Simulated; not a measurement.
TaW2N4: from a guess to a relaxed structure

The calculation used DFT PBE, scalar-relativistic, plane waves, PAW. Cutoff 420 eV, Gaussian smearing, Γ-centred meshes. Cell and atoms relax first on a coarse mesh, the cell is then made exact in the group found at 0.06 to 0.08 Å, and last on a converged mesh; the steps can't lower the symmetry of their start. No spin polarisation.

This trial cell of TaW2N4 was written down by chemical analogy (C2/m, No. 12). Its size is a guess.

```
CELL_PARAMETERS angstrom
5.78500 -1.56500 0.00000
5.78500 1.56500 0.00000
-2.42285 0.00000 4.85949
ATOMIC_POSITIONS crystal
Ta 0.00000 0.00000 0.00000
W 0.73700 0.73700 0.71700
W 0.26300 0.26300 0.28300
N 0.11300 0.11300 0.44800
N 0.88700 0.88700 0.55200
N 0.36300 0.36300 0.02300
N 0.63700 0.63700 0.97700
```

Formation energies are uncorrected and refer to the elements' standard structures at the same level (N₂ as a molecule).

Q: Which structure results?

A: The symmetry stays C2/m (No. 12). The volume per atom shrinks by 10.3 %, from 12.6 to 11.3 Å³. The shortest distance goes from 2.18 Å (W–N) to 2.07 Å (W–N). Conventional cell: a = 11.288 Å, b = 2.986 Å, c = 5.112 Å, β = 113.7°. Ta is surrounded by 6 N at 2.09–2.16 Å, 2 W at 2.81 Å and 2 Ta at 2.99 Å; W has 6 N at 2.07–2.26 Å, 2 W at 2.65 Å and 1 Ta at 2.81 Å; N on its first site is surrounded by 3 W at 2.07–2.14 Å and 1 Ta at 2.09 Å; N on its second site is surrounded by 2 Ta at 2.16 Å and 3 W at 2.18–2.26 Å.

```cif
data_structure
_symmetry_space_group_name_H-M 'P 1'
_symmetry_Int_Tables_number 1
_cell_length_a 5.8382
_cell_length_b 5.8382
_cell_length_c 5.1122
_cell_angle_alpha 112.875
_cell_angle_beta 112.875
_cell_angle_gamma 29.635
_cell_volume 78.89
loop_
_atom_site_label
_atom_site_type_symbol
_atom_site_fract_x
_atom_site_fract_y
_atom_site_fract_z
_atom_site_occupancy
Ta1 Ta 0.00000 0.00000 0.00000 1
W1 W 0.72989 0.72989 0.69254 1
W2 W 0.27011 0.27011 0.30746 1
N1 N 0.11304 0.11304 0.43964 1
N2 N 0.88696 0.88696 0.56036 1
N3 N 0.36313 0.36313 0.00661 1
N4 N 0.63687 0.63687 0.99339 1
```

Q: Give its energy and gap.

A: The energy over the elements is −0.45 eV/atom and the gap on the 10×10×8 mesh of the 7-atom cell is 0 eV (a metal).

The last run used Gaussian smearing of 0.10 eV. These runs have no spin–orbit coupling, which can matter for Ta and W. Symmetry constrained the relaxation, so the result can be a saddle point. Another cell of the same search, in C2/m, lies 13 meV/atom lower, so this cell isn't the stable form at this level.

Wall time of the runs with 7 atoms in the input, where recorded: PBE single point (2 runs), 25 to 26 s each; PBE cell relaxation (3 runs), 26 s to 3.6 min each. They ran on one thread of Intel Xeon Platinum 8259CL (Skylake/Cascade Lake). Launch command: `dft run input.yaml --threads 1 --pin off --max-ram 2560MiB --backend cpu --events-out ev --progress --plain --runs-dir out`. The times give a sense of scale, and aren't a controlled comparison. The hosts were shared with other jobs. The program was a development build.
